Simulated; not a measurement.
**GaBiSe3: from a guess to a relaxed structure**

Computed with DFT PBE, scalar-relativistic, plane waves, PAW. Cutoff 420 eV, Gaussian smearing, Γ-centred meshes. Cell and atoms relax first on a coarse mesh, the cell is then made exact in the group found at 0.06 to 0.08 Å, and last on a converged mesh; the steps can't lower the symmetry of their start. No spin polarisation.

Recipe of this trial structure of GaBiSe3: species swapped into a database cell of KAgCl3 (P1, No. 1), with Bi on the K sites, Ga on the Ag sites and Se on the Cl sites. The dimensions are guesses.

Space group P1 (No. 1). a = 4.953 Å, b = 4.953 Å, c = 4.965 Å, α = 89.97°, β = 90.00°, γ = 90.00°
| atom | site | symmetry | x | y | z |
| --- | --- | --- | --- | --- | --- |
| Ga | 1a | 1 | 0.4999 | 0.5023 | 0.4861 |
| Bi | 1a | 1 | 0.0008 | 0.0010 | 0.9968 |
| Se | 1a | 1 | 0.9999 | 0.5049 | 0.4849 |
| Se | 1a | 1 | 0.4982 | 0.4996 | 0.9860 |
| Se | 1a | 1 | 0.5011 | 0.0023 | 0.4862 |

Formation energies are uncorrected and refer to the elements' standard structures at the same level.

Problem. Which structure results?

Solution. The symmetry goes from P1 (No. 1) to Pm (No. 6). The volume per atom grows by 36.5 %, from 24.4 to 33.3 Å³. The shortest distance goes from 2.48 Å (Ga–Se) to 2.38 Å (Ga–Se). The end is written in a standard setting, so origin, axes and order of atoms can differ from the start's. Conventional cell: a = 6.434 Å, b = 4.090 Å, c = 6.440 Å, β = 101.1°. Ga is surrounded by 2 Se at 2.38–2.40 Å and 2 Se at 2.56 Å; around Bi lie 1 Se at 2.75 Å and 4 Se at 2.96–2.97 Å; around Se on its first site lie 1 Ga at 2.40 Å and 2 Bi at 2.97 Å; Se on its second site has 1 Ga at 2.38 Å and 2 Bi at 2.96 Å; Se on its third site is surrounded by 2 Ga at 2.56 Å and 1 Bi at 2.75 Å.

```yaml
crystal:
  lattice:
    - [6.43405, 0.00000, 0.00000]
    - [0.00000, 4.09018, 0.00000]
    - [-1.24339, 0.00000, 6.31864]
  atoms:
    - { symbol: Ga, position: [0.35050, 0.00000, 0.44049] }
    - { symbol: Bi, position: [0.17960, 0.50000, 0.84687] }
    - { symbol: Se, position: [0.00403, 0.00000, 0.52568] }
    - { symbol: Se, position: [0.44644, 0.00000, 0.10155] }
    - { symbol: Se, position: [0.51943, 0.50000, 0.64540] }
```

Problem. How does it come out in energy, and is it a metal?

Solution. The energy over the elements is −0.447 eV/atom. The gap on the 8×6×6 mesh of the 5-atom cell is 1.20 eV.

It lies below the elements, which doesn't yet make it stable against other compounds or structures.

The last run used Gaussian smearing of 0.02 eV. Weakly bound directions are ill-defined at this level, which has no dispersion term. These runs have no spin–orbit coupling, which can matter for Bi. Kohn–Sham gaps at this level usually fall short of measured ones. The missing spin–orbit coupling can work the other way here. The reference form of Se is held partly by dispersion forces, which this level lacks. A later test with randomly moved atoms came back to the same energy, though modes that don't fit the test's cell weren't probed.

Cost: 3 of the runs behind this (inputs of 5 atoms; 1 unconverged or failed) lasted 3 to 18 min of wall time each, on one thread of Intel Xeon at 2.7 GHz. Launch command: `dft run input.yaml --threads 1 --pin off --max-ram 2560MiB --backend cpu --events-out ev --progress --plain --runs-dir out`. The hosts were shared with other jobs. The program was a development build.
